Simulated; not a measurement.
MgSe in the zincblende structure was relaxed with r2SCAN, strained in 2 ways (changes of length per length), its atoms relaxed again with r2SCAN, and run with PBE. The calculation is spin-unpolarised, and the structure need not be a phase that has been made.

Isotropic +1.98 % on every length. Input:
```yaml
crystal:
  lattice:
    - [0.0, 3.0324176071, 3.0324176071]
    - [3.0324176071, 0.0, 3.0324176071]
    - [3.0324176071, 3.0324176071, 0.0]
  atoms:
    - { symbol: Mg, position: [0.0, 0.0, 0.0] }
    - { symbol: Se, position: [0.25, 0.25, 0.25] }
kpoints:
  mp_grid: { grid: [8, 8, 8] }
  band_path:
    path:
      - [0.0, 0.0, 0.0]
      - [-0.5, -0.5, 0.0]
      - [-0.375, -0.375, 0.25]
      - [-0.375, 0.0, 0.375]
      - [0.0, 0.0, 0.5]
      - [-0.5, -0.25, 0.25]
    npoints: 1
hamiltonian:
  xc: pbe
scf:
  occupations: { method: fermi_dirac, width: 0.02 }
  n_extra_bands: 4
output:
  forces: true
  stress: true
  eigenvalues: true
```

Main results, then levels in eV from the Fermi energy at the points of the path (names of the unstrained zone, bands numbered from 0):
```
Crystal: 2 atoms, lattice volume = 55.770 Å³
Basis set: ecut = 420 eV, 1067 PW (Γ)
Symmetry: 24 space group operations
Space group: F-43m (ITA 216)
k-points: 29 of 512 (time reversal used)
Free energy (F): -7395.383557 eV
Fermi energy:    4.846651 eV
--- Forces (eV/Å), atoms counted from 1 ---
  atom   1  Mg      0.00000      0.00000      0.00000
  atom   2  Se      0.00000      0.00000      0.00000
--- Stress (GPa, compression-positive) ---
       -1.450486       0.000000       0.000000
        0.000000      -1.450486       0.000000
        0.000000       0.000000      -1.450486
  P = ⅓ Tr σ = -1.4505 GPa (-14.505 kbar)
```
```tsv
point	band_8	band_9	band_10	band_11	band_12	band_13	band_14	band_15
Γ	-42.493	-12.642	-1.215	-1.215	-1.215	1.184	5.766	5.766
X	-42.494	-12.000	-3.975	-2.239	-2.239	2.281	3.602	8.976
U	-42.494	-12.011	-3.702	-2.986	-2.029	3.095	4.976	7.531
K	-42.494	-12.011	-3.702	-2.986	-2.029	3.095	4.976	7.531
L	-42.494	-12.158	-4.210	-1.556	-1.556	2.827	5.642	5.642
W	-42.494	-11.996	-3.564	-2.932	-2.493	3.958	5.563	6.110
```

With PBE the gap is 2.40 eV and direct, at Γ. The mean pressure is -1.45 GPa (compression positive), so PBE would shrink the cell's volume.

Uniaxial +5.07 % along [111], other directions held. These blocks change:
```yaml
crystal:
  lattice:
    - [0.1005057022, 3.0740471879, 3.0740471879]
    - [3.0740471879, 0.1005057022, 3.0740471879]
    - [3.0740471879, 3.0740471879, 0.1005057022]
  atoms:
    - { symbol: Mg, position: [0.0024271264, 0.0024271264, 0.0024271264] }
    - { symbol: Se, position: [0.2475728736, 0.2475728736, 0.2475728736] }
```

```
Crystal: 2 atoms, lattice volume = 55.250 Å³
Basis set: ecut = 420 eV, 1063 PW (Γ)
Symmetry: 6 space group operations
Space group: R3m (ITA 160)
k-points: 65 of 512 (time reversal used)
Free energy (F): -7395.373855 eV
Fermi energy:    4.979472 eV
--- Forces (eV/Å), atoms counted from 1 ---
  atom   1  Mg      0.00730      0.00730      0.00730
  atom   2  Se    -0.00728    -0.00728    -0.00728
--- Stress (GPa, compression-positive) ---
       -1.102142      -0.841614      -0.841614
       -0.841614      -1.102142      -0.841614
       -0.841614      -0.841614      -1.102142
  P = ⅓ Tr σ = -1.1021 GPa (-11.021 kbar)
```
```tsv
point	band_8	band_9	band_10	band_11	band_12	band_13	band_14	band_15
Γ	-42.523	-12.714	-1.437	-1.165	-1.165	1.145	5.400	5.942
X	-42.523	-12.054	-4.046	-2.417	-2.165	2.197	3.597	8.822
U	-42.523	-12.075	-3.786	-3.096	-1.966	3.149	4.784	7.442
K	-42.523	-12.054	-3.749	-3.009	-2.190	2.925	5.138	7.371
L	-42.523	-12.196	-4.262	-1.720	-1.575	2.731	5.391	5.678
W	-42.523	-12.049	-3.628	-3.001	-2.548	3.880	5.523	6.078
```

PBE gives a direct gap of 2.31 eV at Γ. The mean pressure at these positions is -1.10 GPa, compression counted positive.

Spin-orbit coupling is left out.

Time and hardware: of two timed runs behind this (PBE single point; inputs of 2 atoms), the shorter took 4.6 s of wall time and the longer 4.8 s, on 4 threads (processor not recorded). Launch command: `dft run input.yaml --threads 4 --pin off --max-ram 3686MiB --backend cpu --events-out ev --progress --plain --runs-dir out`. The program was a development build.
